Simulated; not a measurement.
**Zn3CdSe4 under compression: one row to predict**

The structure comes from a generated guess, relaxed at this level; another structure or a mixture of phases may lie lower.

All numbers below come from an electronic-structure code, DFT PBE, scalar-relativistic, plane waves, PAW. Settings of the last relaxation (8-atom cell): 420 eV, 8×8×4 k points, Gaussian smearing of 0.02 eV, no spin polarisation.

```
CELL_PARAMETERS angstrom
4.11995 0.00000 0.00000
0.00000 4.11995 0.00000
0.00000 0.00000 11.77889
ATOMIC_POSITIONS crystal
Zn 0.50000 0.50000 0.73904
Zn 0.00000 0.00000 0.50000
Zn 0.50000 0.50000 0.26096
Cd 0.00000 0.00000 0.00000
Se 0.50000 0.00000 0.85766
Se 0.00000 0.50000 0.61948
Se 0.50000 0.00000 0.38052
Se 0.00000 0.50000 0.14234
```

The cell was set to several volumes, with shape and atoms relaxed at each where symmetry leaves them free. Pressure is positive in compression, and energies count from the lowest row.

```
row  V (Å³/atom)  P (GPa)  ΔE (meV/atom)  gap on mesh (eV)
  1       21.993     9.11           75.8              1.31
  2       22.743        ?              ?                 ?
  3       23.492     3.79           16.8              1.09
  4       24.242     1.74            4.0              0.99
  5       24.992     0.00            0.0              0.89
  6       25.742    -1.47            3.5              0.79
  7       26.491    -2.71           13.4              0.70
  8       27.491    -4.08           34.7              0.59
```

Question: Find B = −V·ΔP/ΔV from rows 4 and 6 and from rows 1 and 3, and from the two its slope B′ and its value B0 at zero pressure.

Answer: Rows 4 and 6 give −(24.242 + 25.742)/2 × (-1.47 − (1.74))/(25.742 − 24.242) = 53.5 GPa at a mean pressure of 0.14 GPa. Rows 1 and 3 give −(21.993 + 23.492)/2 × (3.79 − (9.11))/(23.492 − 21.993) = 80.7 GPa at a mean pressure of 6.45 GPa. So B′ = (80.7 − 53.5)/(6.45 − (0.14)) = 4.31 and B0 = 53.5 − 4.31 × (0.14) = 52.9 GPa. A third-order Birch–Murnaghan fit to all the energies gives B0 = 53.2 GPa and B′ = 4.6.

Question: Estimate the pressure and energy of row 2.

Answer: From row 5, V0 = 24.992 × (1 + (0.00)/52.9) = 24.992 Å³/atom. Murnaghan's form P = (B0/B′)·[(V0/V)^B′ − 1] gives (52.9/4.31) × [(24.992/22.743)^4.31 − 1] = 6.15 GPa; the computed pressure is 6.23 GPa, so the estimate is off by -0.08 GPa. The work of compression from row 3, with the mean of the two pressures, gives ΔE = 16.8 + (6.15 + 3.79)/2 × (23.492 − 22.743)/160.2 × 1000 = 40.0 meV/atom (1 eV/Å³ = 160.2 GPa); the computed value is 40.1 meV/atom.

Question: Fit the gap against pressure through the other rows and estimate it at the computed pressure of row 2.

Answer: Over the 7 rows the mean pressure is 0.9114 GPa and the mean gap is 0.909 eV. The sums of products of deviations are S_xx = 120.7 and S_xy = 6.526, so the slope is 6.526/120.7 = 0.05407 (r = 0.99, rms misfit 0.03 eV). At 6.23 GPa the line gives 0.909 + (0.05407) × (6.23 − 0.9114) = 1.20 eV. The computed value is 1.20 eV, so the line is off by 0.00 eV, no more than the largest miss among the fitted rows (0.05 eV).

Kohn–Sham gaps at this level usually fall short of measured ones. All volumes keep the k mesh of the relaxed cell. A later test with randomly moved atoms came back to the same energy, though modes that don't fit the test's cell weren't probed.

Wall-clock times with 8 atoms in the input, where recorded: PBE fixed-volume relaxation (7 runs), 2.2 to 4.1 min each; PBE cell relaxation, 4.3 min. They ran on one thread of Arm Neoverse V2. Launch command: `dft run input.yaml --threads 1 --pin off --max-ram 2560MiB --backend cpu --events-out ev --progress --plain --runs-dir out`. Each time covers all that its run computed. The hosts were shared with other jobs. The program was a development build.
